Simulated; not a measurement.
Density of states of a SiGe cell (elements on a diamond lattice, relaxed), per eV and atom, broadened by Gaussian smearing of width 0.1 eV and averaged over bins of 0.2 eV, from 8 eV under the Fermi level at most up to where the solved bands end.

The calculation used an electronic-structure code, DFT PBE, scalar-relativistic, plane waves, PAW.

Plane waves to 420 eV, a k mesh through Γ of 5×5×4 on the computed 24-atom cell and Gaussian smearing (0.02 eV); no spin polarisation.

```yaml
crystal:
  lattice:
    - [-5.60892, -5.60666, 0.00263]
    - [-0.00096, 5.60495, 5.60683]
    - [-5.58859, 5.58877, -5.58986]
  atoms:
    - { symbol: Si, position: [0.50108, 0.00033, 0.99836] }
    - { symbol: Si, position: [0.83317, 0.16574, 0.67157] }
    - { symbol: Si, position: [0.33415, 0.16189, 0.67153] }
    - { symbol: Si, position: [0.66432, 0.32616, 0.33002] }
    - { symbol: Si, position: [0.49624, 0.49639, 0.99491] }
    - { symbol: Si, position: [0.33320, 0.66960, 0.67112] }
    - { symbol: Si, position: [0.33882, 0.16694, 0.91602] }
    - { symbol: Si, position: [0.82940, 0.16362, 0.91628] }
    - { symbol: Si, position: [0.33934, 0.66969, 0.91648] }
    - { symbol: Si, position: [0.17446, 0.83674, 0.58699] }
    - { symbol: Si, position: [0.50220, 0.00361, 0.24359] }
    - { symbol: Si, position: [0.00242, 0.00059, 0.25110] }
    - { symbol: Ge, position: [0.00419, 0.00501, 0.00055] }
    - { symbol: Ge, position: [0.16739, 0.32875, 0.33694] }
    - { symbol: Ge, position: [0.00378, 0.49728, 0.99765] }
    - { symbol: Ge, position: [0.83817, 0.66794, 0.66205] }
    - { symbol: Ge, position: [0.66856, 0.83827, 0.32829] }
    - { symbol: Ge, position: [0.17251, 0.83895, 0.33537] }
    - { symbol: Ge, position: [0.66430, 0.32578, 0.58126] }
    - { symbol: Ge, position: [0.16839, 0.33219, 0.59284] }
    - { symbol: Ge, position: [0.50290, 0.49654, 0.24574] }
    - { symbol: Ge, position: [0.99821, 0.49725, 0.25287] }
    - { symbol: Ge, position: [0.83077, 0.66458, 0.91664] }
    - { symbol: Ge, position: [0.66455, 0.83637, 0.58429] }
```

```
E − E_F (eV) total Si 3p Ge 4p Si 3s Ge 4s
       -7.95  0.245  0.055  0.042  0.055  0.092
       -7.75  0.259  0.060  0.047  0.058  0.092
       -7.55  0.358  0.088  0.075  0.080  0.112
       -7.35  0.505  0.134  0.123  0.123  0.121
       -7.15  0.449  0.118  0.109  0.118  0.101
       -6.95  0.415  0.115  0.103  0.116  0.078
       -6.75  0.291  0.077  0.078  0.083  0.051
       -6.55  0.210  0.056  0.053  0.059  0.040
       -6.35  0.255  0.068  0.061  0.072  0.051
       -6.15  0.188  0.050  0.047  0.056  0.034
       -5.95  0.201  0.060  0.050  0.050  0.038
       -5.75  0.187  0.051  0.050  0.048  0.037
       -5.55  0.127  0.036  0.032  0.033  0.025
       -5.35  0.131  0.037  0.033  0.035  0.024
       -5.15  0.075  0.023  0.019  0.018  0.015
       -4.95  0.093  0.027  0.023  0.023  0.018
       -4.75  0.113  0.037  0.027  0.027  0.021
       -4.55  0.292  0.131  0.101  0.032  0.025
       -4.35  0.452  0.231  0.187  0.016  0.015
       -4.15  0.668  0.322  0.292  0.027  0.021
       -3.95  0.529  0.249  0.238  0.022  0.017
       -3.75  0.476  0.218  0.203  0.028  0.023
       -3.55  0.569  0.272  0.257  0.020  0.016
       -3.35  0.616  0.315  0.258  0.020  0.019
       -3.15  0.859  0.424  0.367  0.031  0.030
       -2.95  0.699  0.331  0.319  0.024  0.020
       -2.75  0.753  0.364  0.355  0.015  0.013
       -2.55  0.544  0.263  0.260  0.008  0.008
       -2.35  0.701  0.327  0.343  0.013  0.012
       -2.15  0.734  0.332  0.365  0.015  0.014
       -1.95  0.576  0.247  0.305  0.010  0.009
       -1.75  0.538  0.241  0.278  0.007  0.007
       -1.55  0.527  0.221  0.284  0.008  0.007
       -1.35  0.338  0.137  0.189  0.004  0.004
       -1.15  0.280  0.115  0.156  0.002  0.002
       -0.95  0.240  0.098  0.134  0.002  0.002
       -0.75  0.100  0.041  0.058  0.000  0.000
       -0.55  0.088  0.037  0.048  0.000  0.000
       -0.35  0.056  0.024  0.031  0.000  0.000
       -0.15  0.005  0.002  0.003  0.000  0.000
        0.05  0.001  0.000  0.000  0.000  0.000
        0.25  0.035  0.011  0.009  0.005  0.008
        0.45  0.113  0.035  0.028  0.015  0.024
        0.65  0.243  0.077  0.065  0.030  0.046
```

The columns after the total are the largest Löwdin projections on the valence shells of the potentials, so they needn't add up, and the weight of a shell that a potential lacks goes to other orbitals. The cell has a gap on the mesh of 0.52 eV.

The gap is read on a mesh, which can miss the band edges, so it can be too wide.

Cost: 2 runs of about 5.3 core-minutes in all (earlier runs that led there not counted), on Intel Xeon 6975P-C (Granite Rapids) (shared hosts).